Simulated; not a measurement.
A crystal relaxed with r2SCAN in a plane-wave code has space group Cmmm (No. 65) and a = 7.124 Å, b = 10.160 Å, c = 3.565 Å.

| atom | site | x | y | z |
| --- | --- | --- | --- | --- |
| Xx | 4e | 0.2500 | 0.2500 | 0.0000 |
| F | 8q | 0.2623 | 0.8707 | 0.5000 |
| Xx | 2c | 0.5000 | 0.0000 | 0.5000 |
| F | 4i | 0.5000 | 0.6397 | 0.0000 |
| F | 4i | 0.5000 | 0.8795 | 0.0000 |
| Cd | 2d | 0.0000 | 0.0000 | 0.5000 |

r2SCAN gives an indirect gap of 5.60 eV, from Z–A₀ (0.75 of the way from Z) to Γ; the least direct gap is 5.70 eV at Γ. HSE06 gives an indirect gap of 7.03 eV, from Z–A₀ (0.75 of the way from Z) to Γ; the least direct gap is 7.12 eV at Γ. With PBE the valence top lies at Z–A₀ (0.80 of the way from Z) and the conduction bottom at Γ, 4.86 eV higher; the smallest vertical gap, at Γ, is 4.95 eV. Meshes: r2SCAN 4×4×8, HSE06 4×4×4, PBE 4×4×8. r2SCAN's ε∞ is 2.2 along all three axes, to this precision.

**Question.** Which element is Xx?
A. Ca
B. Mg
C. Zn
D. Ba

**Answer.** B. Xx is Mg: a 12-atom cell of Mg3CdF8 built on the fluorite structure (relaxed group Cmmm). Mg has 8 F at 2.10–2.21 Å; F has 3 Mg at 2.14–2.17 Å and 1 Cd at 2.28 Å; Mg has 8 F at 2.14–2.16 Å; F has 2 Mg at 2.10 Å and 2 Cd at 2.28 Å; F has 4 Mg at 2.16–2.21 Å; Cd has 8 F at 2.28 Å.

All values are calculated for a non-magnetic cell, which may be hypothetical.

Spin-orbit coupling is left out.

Where an edge lies off the special points, it is a point of the mesh or the k point where a search put PBE's edge or least direct gap, reused for the other functionals, whose own edges may lie a little apart; PBE's own value is read along its path and can be a few hundredths of an eV high.

The meshes of the hybrids are coarse, so their gaps aren't converged to the digits shown.

For a response run the program warns that the ground state's bands aren't all converged, so ε∞ carries an extra error.

Time and hardware: 7 timed runs behind this (inputs of 12 atoms) took 4.2 to 48 s of wall time each (median 10 s), on one NVIDIA H100 GPU, with 2 threads of AMD EPYC 7R13 (Zen 3). Among them: r2SCAN single point, 4.2 s; PBE band structure, 4.6 s; r2SCAN relaxation, 5.7 s; PBE relaxation, 10 s; HSE06 single point, 46 s. Each time covers all that its run computed. The hosts were shared with other jobs. The program was a development build.
